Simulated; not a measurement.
**PtS2: a single-point run**

Aim: a sound single-point run of PtS2. The structure is shown as the input types it. The cell is built on a prototype (CdCl2 type) and needn't be the phase found in nature.

Method: density functional or hybrid calculation with the settings of its input, plane waves (as first typed).

4 further runs of the same task are left out: 1 for a known fault of the program, 3 that didn't finish.

## Step 1: Starting point

The structure is trigonal, space group R-3m (No. 166). The conventional cell has a = 3.529 Å, b = 3.529 Å, c = 16.569 Å, α = 90.00°, β = 90.00°, γ = 120.00°. Around Pt (site symmetry -3m) lie 6 S at 2.39 Å. S (site symmetry 3m) is surrounded by 3 Pt at 2.39 Å.

Structure file:

```xyz
3
Lattice="1.7644 1.0187 5.5230 -1.7644 1.0187 5.5230 0.0000 -2.0374 5.5230" Properties=species:S:1:pos:R:3 pbc="T T T"
Pt    0.0000    0.0000    0.0000
S     0.0000    0.0000    4.2799
S     0.0000    0.0000   12.2893
```

## Step 2: The calculation

Contents of input.yaml:

```yaml
crystal:
  lattice:
    - [1.7644429029, 1.018701585, 5.5230462153]
    - [-1.7644429029, 1.018701585, 5.5230462153]
    - [0.0, -2.0374031699, 5.5230462153]
  atoms:
    - { symbol: Pt, position: [0.0, 0.0, 0.0] }
    - { symbol: S, position: [0.2583047871, 0.2583047871, 0.2583047871] }
    - { symbol: S, position: [0.7416952129, 0.7416952129, 0.7416952129] }
kpoints:
  mp_grid: { grid: [4, 4, 4] }
hamiltonian:
  xc: hse06
scf:
  occupations: { method: fixed }
  n_extra_bands: 4
  exx: { max_outer_iter: 2 }
output:
  forces: true
  stress: true
  eigenvalues: true
```

Run with:

```bash
$ dft run input.yaml --threads 4 --pin off --max-ram 3686MiB --backend cpu --events-out ev --progress --plain --runs-dir out
```

What happens when this is run?

The program finished normally, with warnings (stress exchange threshold loose, stress scf threshold loose). Its log warns: «output.stress: scf.convergence.dr2_threshold = 1e-7 eV (the SCF's general default) is looser than the 3e-10 eV advised for a printed stress (1e-10 eV for each atom of the ...»

In the input, scf.exx.max_outer_iter is 2. The risk: too low a cap on iterations. It still converged here, which does not make the setting sound.

To check: delete scf.exx.max_outer_iter (the default then holds).

Timing: of two timed runs behind this (inputs of 3 atoms), the shorter took 68 s of wall time and the longer 72 s, on 4 threads (processor not recorded). For example: HSE06 single point, 72 s. The program was a development build.
